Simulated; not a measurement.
An input:

```yaml
crystal:
  lattice:
    - [2.7340518807, 0.0, 0.0]
    - [0.0, 2.7340518807, 0.0]
    - [0.0, 0.0, 2.7340518807]
  atoms:
    - { symbol: Li, position: [0.0, 0.0, 0.0] }
hamiltonian:
  xc: pbe
  pseudopotentials:
    kind: paw_fr
    paw:
      Li: "pseudopotentials/Li.paw"
basis:
  ecutwfc: 420
  fft_grid_basis: typed
kpoints:
  mp_grid: { grid: [11, 11, 11], shift: [0, 0, 0] }
magnetization:
  noncollinear: true
  spin_orbit: true
scf:
  occupations: { method: fermi_dirac, width: 0.1 }
```

and its output:

```
Engine: dft, x86_64-unknown-linux-gnu
Pseudopotentials: kind: paw_fr
Pseudopotential: Li, paw_fr, valence charge 3, recommended cutoff 420 eV (normal) 
Functional definition: PBE
  parameter kappa = 0.804
  parameter beta = 0.06672455060314922
  exchange = pbe_x(kappa = kappa, mu = beta*pi^2/3)
  correlation = pbe_c(beta = beta)
non-collinear run that drives no moment, with spin-orbit: no starting moment large enough to seed its density (crystal.atoms[].spin), no starting occupations that ask for one, no magnetisation constraint and no magnetic field, so the semilocal B_xc is pinned to zero
Crystal: 1 atoms, lattice volume = 20.437 Å³
Basis set: ecut = 420 eV, 389 PW (Γ)
Bands: 12, of which v1, the nominal top of the filled ones, is band 3 counted from 1 (2 counted from 0)
Symmetry: 48 space group operations + 48 with time reversal
Magnetic group: BNS 221.93 (UNI 1595), of the structure as read, at distance tolerance 2.7e-5 Å
k-points: 56 of 1331
Projection manifold: j_resolved (fully-relativistic pseudo-atomic orbitals)
Non-local potential: Li, projectors of the file, l = 0: 3, l = 1: 4, l = 2: 2
PAW form: soft (Blöchl's): semilocal exchange-correlation on the pseudo side does not see the compensation charge
PAW one-centre angular grid: Li, 110 points (default); XC on 64 Gauss nodes
Initial density: superposition of atomic densities (chi_scale 0.1, normalization cell)
Initial wavefunctions: pseudopotential atomic-orbital guess
Functional: x = pbe(κ = 0.804, μ = 0.2195149727645171), c = pbe(β = 0.06672455060314922)
SCF iter   1: F=—  HF=-204.580915 eV  |F-HF|=—  |Δ(HF+E_count)|=         —  Δρ=4.68e-3  dr2=6.63e-3  dr2_m=0.00e0 (ungated)  ethr=3.10e-3  |M|=0.00e0 ∫|m|=0.00e0 μB  |m|>n=0.0e0 m-floor=0.0e0 τ_xc=0.0e0  β_m=0.30  ⟨swp⟩=4.4  Hψ=1744  notcnv=0  defer=4
SCF iter   2: F=—  HF=-204.576501 eV  |F-HF|=—  |Δ(HF+E_count)|=   4.41e-3  Δρ=3.19e-3  dr2=3.18e-3  dr2_m=0.00e0 (ungated)  ethr=2.21e-4  |M|=0.00e0 ∫|m|=0.00e0 μB  |m|>n=0.0e0 m-floor=0.0e0 τ_xc=0.0e0  β_m=0.64  ⟨swp⟩=1.0  Hψ=562  notcnv=0  defer=36
SCF iter   3: F=—  HF=-204.573312 eV  |F-HF|=—  |Δ(HF+E_count)|=   3.19e-3  Δρ=1.61e-4  dr2=2.05e-6  dr2_m=0.00e0 (ungated)  ethr=1.06e-4  |M|=0.00e0 ∫|m|=0.00e0 μB  |m|>n=0.0e0 m-floor=0.0e0 τ_xc=0.0e0  β_m=0.74  ⟨swp⟩=2.4  Hψ=343  notcnv=0  defer=36
SCF iter   4: F=—  HF=-204.573313 eV  |F-HF|=—  |Δ(HF+E_count)|=   9.85e-7  Δρ=2.15e-5  dr2=3.78e-8  dr2_m=0.00e0 (ungated)  ethr=3.33e-9  |M|=0.00e0 ∫|m|=0.00e0 μB  |m|>n=0.0e0 m-floor=0.0e0 τ_xc=0.0e0  β_m=0.80  ⟨swp⟩=2.1  Hψ=542  notcnv=0
SCF iter   5: F=-204.573313 eV  HF=-204.573313 eV  |F-HF|=4.25e-10  |Δ(HF+E_count)|=   3.72e-8  Δρ=3.01e-6  dr2=6.71e-10  dr2_m=0.00e0 (ungated)  ethr=1.26e-9  |M|=0.00e0 ∫|m|=0.00e0 μB  |m|>n=0.0e0 m-floor=0.0e0 τ_xc=0.0e0  ⟨swp⟩=1.0  Hψ=749  notcnv=0
SCF 1 converged in 5 iterations: F = -204.573313 eV  dr2 = 6.71e-10
SCF converged after 5 iterations
Magnetization: |M| = 0.0000 μB,  M = (+0.0000, +0.0000, +0.0000) μB
Absolute magnetization: 0.0000 μB (∫|m|)
  site 0: m = (+0.0000, +0.0000, +0.0000) μB, |m| = 0.0000 μB  (R = 1.13 Å)
Free energy (F): -204.573313 eV
Harris-Foulkes:  -204.573313 eV  (|F-HF|=4.25e-10)
Internal energy: -204.560049 eV  (E = F + TS)
E sigma→0 (E₀):  -204.566681 eV
Entropy (-TS):   -0.013264 eV (-13.264 meV/atom)
Fermi energy:    0.929934 eV
--- Per-component energies (eV) ---
  E_band       = -91.964145
  E_kinetic    = 21.189667
  E_local      = -134.062955  (includes V_loc(G=0)·N_el)
  E_nonlocal   = -33.245140
  E_hartree    = 39.879329
  E_xc         = -10.060836
  E_vxc        = -12.950795  (∫ρ·V_xc dr)
  E_paw        = -21.014747  (= ΣΔE_a)
  E_vpaw       = -12.653328  (= ΣTr[D̂ρ^β])
  E_aug_tail   = 0.000010  (compensation charges beyond the density's cutoff)
  E_ewald      = -67.245377
  E_smearing   = -0.013264  (= −TS)
  E_closure    = 0.000000  (closes the sum)
  Σ components = -204.573313   (vs F -204.573313, Δ=0.00e0)
```

Timing: the run behind this took 1.2 s of wall time on one thread (processor not recorded). The program was a development build.
